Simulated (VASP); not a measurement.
MgO: single point with PBE+D3(BJ)

Slab: MgO, a slab with vacuum.

```xyz
2
Lattice="3.2945 0.0000 0.0000 -1.6473 2.8531 0.0000 0.0000 0.0000 19.1500" Properties=species:S:1:pos:R:3 pbc="T T T"
Mg    0.0000    1.9021    4.0000
O     1.6473    0.9510    4.0000
```

The cell was built by a generator and needn't be a form met in nature.

The cell isn't the ideal one: the clean substrate in the cell of the map.

```yaml
Program: VASP 6.6.1
Task: single point
Functional: PBE
Dispersion: D3(BJ)
Potentials_or_basis: VASP PAW PBE potentials, release 64 (Mg, O)
Cutoff: 520 eV
k_mesh: 9 × 9 × 1
Occupations: gaussian, width 0.05 eV
Spin: no spin polarisation
Dipole_correction: yes
Further_INCAR_settings: ALGO = Fast; EDIFF = 1e-06; NBANDS = 11
```

```
Band gap on the k mesh     : 3.38 eV, indirect (least direct gap 3.71 eV)
Dispersion energy per atom : -0.080 eV
```

Levels at points of the mesh, in eV from the valence-band top:
```csv
k point,band 1,band 2,band 3,band 4,band 5,band 6,band 7,band 8
"(0.00, 0.00, 0.00)",-15.35,-0.96,-0.33,-0.33,3.38,5.03,5.55,6.47
```

It took 45 s on 1 thread of Intel(R) Xeon(R) Platinum 8375C CPU @ 2.90GHz (Ice Lake), on a shared host, peak memory 0.33 GiB.
